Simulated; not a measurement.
Input

```yaml
crystal:
  lattice:
    - [-1.382182385, 1.382182385, 1.382182385]
    - [1.382182385, -1.382182385, 1.382182385]
    - [1.382182385, 1.382182385, -1.382182385]
  atoms:
    - { symbol: Cu, position: [0.0, 0.0, 0.0] }
hamiltonian:
  xc: pbe
  pseudopotentials:
    kind: paw
    paw:
      Cu: "pseudopotentials/Cu.paw"
basis:
  ecutwfc: 420
  fft_grid_basis: typed
kpoints:
  mp_grid: { grid: [25, 25, 25], shift: [0, 0, 0] }
magnetization:
  spin_polarized: false
scf:
  occupations: { method: fermi_dirac, width: 0.1 }
output:
  stress: true
```

Terminal output

```
Engine: dft, x86_64-unknown-linux-gnu
Pseudopotentials: kind: paw
Pseudopotential: Cu, paw, valence charge 19, recommended cutoff 420 eV (normal) 
Functional definition: PBE
  parameter kappa = 0.804
  parameter beta = 0.06672455060314922
  exchange = pbe_x(kappa = kappa, mu = beta*pi^2/3)
  correlation = pbe_c(beta = beta)
Crystal: 1 atoms, lattice volume = 10.562 Å³
Basis set: ecut = 420 eV, 201 PW (Γ)
Bands: 14, of which v1, the nominal top of the filled ones, is band 10 counted from 1 (9 counted from 0)
Symmetry: 48 space group operations
Space group: Im-3m (ITA 229), of the structure as read, at distance tolerance 2.2e-5 Å
k-points: 455 of 15625
Non-local potential: Cu, projectors of the file, l = 0: 3, l = 1: 2, l = 2: 3, l = 3: 1
PAW form: soft (Blöchl's): semilocal exchange-correlation on the pseudo side does not see the compensation charge
PAW one-centre angular grid: Cu, 590 points (default); XC on 64 Gauss nodes
Initial density: superposition of atomic densities (neutral atoms: chi_scale 0, normalization atom), corrected by the library's trained network
Initial wavefunctions: pseudopotential atomic-orbital guess
Functional: x = pbe(κ = 0.804, μ = 0.2195149727645171), c = pbe(β = 0.06672455060314922)
SCF iter   1: F=—  HF=-6625.046120 eV  |F-HF|=—  |Δ(HF+E_count)|=         —  Δρ=1.17e-3  dr2=3.13e-5  ethr=1.77e-3  ⟨swp⟩=5.3  Hψ=32305  notcnv=0
SCF iter   2: F=—  HF=-6625.046276 eV  |F-HF|=—  |Δ(HF+E_count)|=   1.56e-4  Δρ=8.31e-4  dr2=1.99e-5  ethr=1.65e-7  ⟨swp⟩=2.7  Hψ=15602  notcnv=0
SCF iter   3: F=—  HF=-6625.046294 eV  |F-HF|=—  |Δ(HF+E_count)|=   1.81e-5  Δρ=5.48e-4  dr2=1.66e-5  ethr=1.05e-7  ⟨swp⟩=2.4  Hψ=9644  notcnv=0
SCF iter   4: F=—  HF=-6625.046292 eV  |F-HF|=—  |Δ(HF+E_count)|=   1.55e-6  Δρ=2.68e-4  dr2=4.00e-6  ethr=8.76e-8  ⟨swp⟩=2.2  Hψ=9069  notcnv=0
SCF iter   5: F=—  HF=-6625.046291 eV  |F-HF|=—  |Δ(HF+E_count)|=   9.63e-7  Δρ=6.14e-5  dr2=2.06e-7  ethr=2.10e-8  ⟨swp⟩=2.2  Hψ=8692  notcnv=0
SCF iter   6: F=-6625.046291 eV  HF=-6625.046291 eV  |F-HF|=2.10e-9  |Δ(HF+E_count)|=   4.17e-8  Δρ=7.56e-6  dr2=3.07e-9  ethr=5.26e-10  ⟨swp⟩=4.1  Hψ=20004  notcnv=0
SCF 1 converged in 6 iterations: F = -6625.046291 eV  dr2 = 3.07e-9
SCF converged after 6 iterations
Free energy (F): -6625.046291 eV
Harris-Foulkes:  -6625.046291 eV  (|F-HF|=2.10e-9)
Internal energy: -6625.036778 eV  (E = F + TS)
E sigma→0 (E₀):  -6625.041535 eV
Entropy (-TS):   -0.009513 eV (-9.513 meV/atom)
Fermi energy:    19.324973 eV
--- Per-component energies (eV) ---
  E_band       = -317.110069
  E_kinetic    = 301.581630
  E_local      = -3841.969071  (includes V_loc(G=0)·N_el)
  E_nonlocal   = 388.887769
  E_hartree    = 1700.411489
  E_xc         = -90.624303
  E_vxc        = -117.029510  (∫ρ·V_xc dr)
  E_paw        = -1661.611731  (= ΣΔE_a)
  E_vpaw       = -449.408853  (= ΣTr[D̂ρ^β])
  E_aug_tail   = 0.000377  (compensation charges beyond the density's cutoff)
  E_ewald      = -3421.712940
  E_smearing   = -0.009513  (= −TS)
  E_closure    = 0.000000  (closes the sum)
  Σ components = -6625.046291   (vs F -6625.046291, Δ=0.00e0)
--- Stress (GPa, compression-positive) ---
       24.548126       0.000000      -0.000000
        0.000000      24.548126      -0.000000
        0.000000      -0.000000      24.548126
  P = ⅓ Tr σ = 24.5481 GPa (245.481 kbar)
```

Timing: the PBE equation of state behind this took 6.6 s of wall time on one thread (processor not recorded). The program was a development build.
